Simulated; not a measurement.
# YNi$_{2}$, a known structure type with other elements, at an estimated volume

```xyz
6
Lattice="0.0000 3.5620 3.5620 3.5620 0.0000 3.5620 3.5620 3.5620 0.0000" Properties=species:S:1:pos:R:3 pbc="T T T"
Y     0.0000    0.0000    0.0000
Y     1.7810    1.7810    1.7810
Ni    4.4524    4.4524    4.4524
Ni    4.4524    2.6715    2.6715
Ni    2.6715    2.6715    4.4524
Ni    2.6715    4.4524    2.6715
```

Single point with r2SCAN, with U_eff = 5.33 eV on Ni d (all-electron-ortho-atomic projectors), no spin polarisation. Cutoff 500 eV, PAW datasets, 8×8×8 Γ-centred k mesh, fermi-dirac filling (width 0.1 eV).

What does the stress say?

The pressure is 1.0 GPa (compression positive), so with the atoms held at these fractions the cell would first expand.

Give the Bader charges.

Bader charges in e: Y +1.54, Ni -0.77. In the mean Y gives up most and Ni takes most.

Is there a gap?

It is a metal, with about 1.7 states/eV a cell as the mean within 0.25 eV of the Fermi level, mostly Y d (37 %), Ni d (35 %) and Y s (14 %).

What do density and ELF say about some of the short contacts?

Ni–Ni at 2.52 Å: least valence density 0.30 e/Å³ and ELF 0.25 there. Y–Ni at 2.95 Å: least valence density 0.18 e/Å³ and ELF 0.17 there. Y–Y at 3.08 Å: least valence density 0.11 e/Å³ and ELF 0.04 there. Both are smooth PAW fields, read partly inside the augmentation spheres.

Origin: a known structure type with other elements, at an estimated volume, so it need not be a known compound. Caveats: no spin polarisation, so a magnetic state may lie lower.

Run time: the run behind this (6 atoms in its input) took 86 s of wall time on one thread of Intel Xeon Platinum 8259CL (Skylake/Cascade Lake). Launch command: `dft run input.yaml --threads 1 --pin off --max-ram 2560MiB --backend cpu --events-out ev --progress --plain --runs-dir out`. The host was shared, and the program was a development build.
